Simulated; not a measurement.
An ordered 4-atom cell of ZnCdS2 on the zincblende lattice (R3m) (r2SCAN geometry), in the program:

```cif
data_structure
_symmetry_space_group_name_H-M 'R3m:H'
_symmetry_Int_Tables_number 160
_cell_length_a 3.9672
_cell_length_b 3.9672
_cell_length_c 19.6978
_cell_angle_alpha 90.000
_cell_angle_beta 90.000
_cell_angle_gamma 120.000
_cell_volume 268.48
loop_
_atom_site_label
_atom_site_type_symbol
_atom_site_symmetry_multiplicity
_atom_site_Wyckoff_symbol
_atom_site_fract_x
_atom_site_fract_y
_atom_site_fract_z
_atom_site_occupancy
Zn1 Zn 3 a 0.00000 0.00000 0.00021 1
Cd1 Cd 3 a 0.33333 0.66667 0.16466 1
S1 S 3 a 0.33333 0.66667 0.03610 1
S2 S 3 a 0.66667 0.33333 0.21569 1
```

G0W0@PBE with 336 empty bands, a screening cutoff of 140 eV and a 4×4×4 mesh (PAW, contour deformation) gives 2.249 eV over the mesh points, from a PBE gap of 1.338 eV; it sums over 358 bands with 337 plane waves in the screening and a wave cutoff of 420 eV. The G0W0 figures hold for the stated bands, cutoff and mesh and aren't extrapolated. No spin polarisation. The prototype was imposed, so other structures may be more stable.

Question: Estimate the gap with empty bands 145, screening cutoff 80 eV.

Answer: 2.233 eV (-0.016 eV), from a Kohn-Sham gap of 1.338 eV.

Question: Estimate the gap with starting point LDA.

Answer: 2.129 eV (-0.120 eV), from a Kohn-Sham gap of 1.074 eV.

Spin-orbit coupling is left out.

With a shallow d shell on the cation, G0W0 converges slowly in bands and cutoff, so these values are in doubt.

Timing: 3 timed runs behind this (inputs of 4 atoms) took 1.9 to 8.8 min of wall time each, on 2 threads of Arm Neoverse V1. Launch command: `dft run input.yaml --threads 2 --pin off --max-ram 3686MiB --backend cpu --events-out ev --progress --plain --runs-dir out`. The hosts were shared with other jobs. The program was a development build.
